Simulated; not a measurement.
Computed with DFT PBE, scalar-relativistic, plane waves, PAW. All cells share a 420 eV cutoff and Γ-centred k meshes spaced about 0.3 Å⁻¹ or finer (0.25 for metals, 2π included). No spin polarisation.

All energies are static (0 K, no zero-point motion).

Compare these two cells of Ta3F2, each relaxed at this level.

1. Space group Cm (No. 8), monoclinic, a = 4.904 Å, b = 3.003 Å, c = 11.927 Å, β = 94.5°. Ta on its first site is surrounded by 8 Ta at 2.77–3.00 Å and 2 Ta at 3.35–3.41 Å; around Ta on its second site lie 3 F at 2.26–2.33 Å, 8 Ta at 2.77–3.00 Å and 2 Ta at 3.35–3.41 Å; around Ta on its third site lie 4 F at 2.22–2.34 Å and 6 Ta at 2.87–3.00 Å; around F on its first site lie 4 Ta at 2.26–2.34 Å; F on its second site has 3 Ta at 2.22–2.24 Å.

2. Space group P-3m1 (No. 164), trigonal, a = 2.919 Å, c = 11.153 Å. Around Ta on a site of symmetry 3m lie 3 F at 2.23 Å and 9 Ta at 2.92–3.05 Å; Ta on a site of symmetry -3m is surrounded by 12 Ta at 2.92–3.05 Å; F has 3 Ta at 2.23 Å.

Task: Which form is favoured at zero pressure, and by what margin per atom?

Result: Cell 2 is lower, by 0.41 eV/atom. Cell 1 has space group Cm (No. 8), 17.5 Å³/atom and no gap on its mesh; cell 2 has space group P-3m1 (No. 164), 16.5 Å³/atom and no gap. Counting F atoms around Ta (those within 1.25 times the shortest such distance or 1.15 times the sum of covalent radii, 1.27 where that leaves under three; a plus sign parts nearer from farther groups; the shortest distance is added where it exceeds 1.18 times the sum of covalent radii; a slash parts the counts of unlike sites), cell 1 has Ta 3/4/4 from 4.0 Å and cell 2 has Ta 3/6+6 from 4.3 Å. Both come from trial cells of a structure search, whose lowest cell (P-1, 16.5 Å³/atom) lies 168 meV/atom below the lower of the two.

Spin–orbit coupling, which can matter for Ta, is left out. In Cm, P-3m1 an odd number of electrons in the primitive cell allows no gap without spin; a larger cell or a magnetic state could open one. Trial moments fell under 0.15 μB along the way in Cm and P-3m1; another start might hold them. Cell 2 has imaginary phonons (to 39i cm⁻¹), so it is a saddle point at this level. Other cells relaxed within their symmetry can be saddle points. Some structure types and database cells were kept out of the candidates from the start, so a known form may be missing.

Wall time of the runs, where recorded: PBE single point (4 runs, 5 atoms), 5.4 to 12 s each on one thread; PBE cell relaxation (3 runs, 5 atoms), 35 to 69 s each on 1 to 4 threads; PBE phonon run, 4.5 min on 3 threads. They ran on Intel Xeon 6975P-C (Granite Rapids). Launch command of the longest: `dft run input.yaml --threads 3 --pin off --max-ram 7680MiB --backend cpu --events-out ev --progress --plain --runs-dir out`. This isn't a like-for-like benchmark. The hosts were shared, and the program was a development build.
